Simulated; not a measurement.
Cu Kα1 powder pattern (kinematic, no thermal factors).
| 2θ (°) | relative intensity |
| --- | --- |
| 21.11 | 19 |
| 25.96 | 6 |
| 32.35 | 3 |
| 33.64 | 3 |
| 38.95 | 8 |
| 41.94 | 100 |
| 42.98 | 93 |
| 43.02 | 3 |
| 47.37 | 69 |
| 53.28 | 2 |
| 53.39 | 24 |
| 54.80 | 3 |
| 54.84 | 3 |
| 63.72 | 2 |
| 67.71 | 11 |
| 70.73 | 9 |
| 71.81 | 1 |
| 74.12 | 33 |
| 83.64 | 23 |
| 85.76 | 22 |

The pattern is computed from a structure relaxed with DFT PBE, scalar-relativistic, plane waves, PAW. No spin polarisation. Its elements are Al, Cu.

Task: Give the structure.

Result: AlCu$_{3}$.
Space group Cmmm (No. 65). a = 5.324 Å, b = 6.859 Å, c = 2.765 Å, α = 90.00°, β = 90.00°, γ = 90.00°
| atom | site | symmetry | x | y | z |
| --- | --- | --- | --- | --- | --- |
| Al | 2a | mmm | 0.0000 | 0.0000 | 0.0000 |
| Cu | 4f | ..2/m | 0.2500 | 0.2500 | 0.5000 |
| Cu | 2b | mmm | 0.5000 | 0.0000 | 0.0000 |

A pattern alone doesn't exclude other cells with like lines; this is the one computed.

The cell was found from a structure generator's guess, not taken from experiment.

Wall times with 4 atoms in the input, where recorded: PBE single point, 84 s; PBE cell relaxation, 4.6 min. They ran on one thread of Intel Xeon 6975P-C (Granite Rapids). This isn't a like-for-like benchmark. The hosts were shared with other jobs. The program was a development build.
